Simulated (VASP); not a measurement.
Runs of VASP 6.6.1 on KGaH6. All rows change the cell; the cell of one of them follows. Symmetry: Pm-3, No. 200, cubic system. The conventional cell has a = 4.832 Å, b = 4.832 Å, c = 4.832 Å, α = 90.00°, β = 90.00°, γ = 90.00°. K (site symmetry m-3) has 12 H at 2.70 Å as nearest neighbours. Around Ga (site symmetry m-3) lie 12 H at 2.71 Å. H (site symmetry mm2) has 2 H at 2.40 to 2.44 Å and 2 K at 2.70 Å and 2 Ga at 2.71 Å as nearest neighbours. The cell was built by a generator and needn't be a form met in nature.

```tsv
task	cell	k mesh	cutoff (eV)	gap on the mesh (eV)	pressure (GPa)	relaxed volume (Å³/atom)	largest force (eV/Å)
relaxation of cell and atoms	relaxed from: species swapped into the Nb6PdRh type (Pm-3, No. 200)	4 × 4 × 4	600	none	0.0	(a)	0.01
relaxation of cell and atoms	relaxed from: species swapped into the Nb6PdRh type (Pm-3, No. 200)	8 × 8 × 8	600	none	0.0	16.24	-
single point	species swapped into the Nb6PdRh type (Pm-3, No. 200)	8 × 8 × 8	520	none	-0.1	-	0.01
single point	species swapped into the Nb6PdRh type (Pm-3, No. 200)	4 × 4 × 4	520	none	0.0	-	0.01
```

Alike in all rows: level PBE; potentials or basis VASP PAW PBE potentials, release 64 (K_sv, Ga_d, H); no spin polarisation; smearing gaussian 0.1 eV.

Problem. Fill in the values left out.

Solution. (a) 15.81.

A k mesh can miss the band edges, and the runs leave out spin-orbit coupling on Ga.

A gap of «none» marks a metal or a gap under the smearing width.

Wall times with 8 atoms in the input: PBE single point (2 runs), 18 to 54 s each; PBE cell relaxation (2 runs), 6.2 to 9.2 min each. They ran on one MPI rank of Intel Xeon 6975P-C (Granite Rapids). Launch command: `mpirun -np 1 vasp_std > vasp.out`. Each time covers all that its run computed. The hosts were shared, so the times are rough.
